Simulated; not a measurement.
What moves the pressure of Mg?

```yaml
crystal:
  lattice:
    - [-1.79186, 1.79186, 1.79186]
    - [1.79186, -1.79186, 1.79186]
    - [1.79186, 1.79186, -1.79186]
  atoms:
    - { symbol: Mg, position: [0.00000, 0.00000, 0.00000] }
```

The cell was built from the bcc type and relaxed in the same program, and has space group Im-3m; it needn't be a known or the stable phase.

Method: DFT, PBE, all-electron LAPW, scalar-relativistic.

The runs use a Γ-centred 13×13×13 k mesh, Fermi–Dirac smearing of 0.05 eV, basis error target 0.25 meV/atom, no spin polarisation.

In this reference run the pressure is 0.0 GPa (positive in compression). Each change below is made alone, on the same k mesh, with fractional coordinates held unless an atom is moved; x, y and z are the Cartesian axes.

Problem. Order the changes by the shift of the pressure, most negative first.
A. volume scaled by 0.98
B. no relativity
C. functional lda
D. functional r2scan

Solution. C (-2.0 GPa), D (-0.7 GPa), B (0.0 GPa), A (+0.7 GPa).

Cost: 5 timed runs behind this took 1.7 to 2.9 s of wall time each (median 2.1 s), on one thread (processor not recorded). The program was a development build.
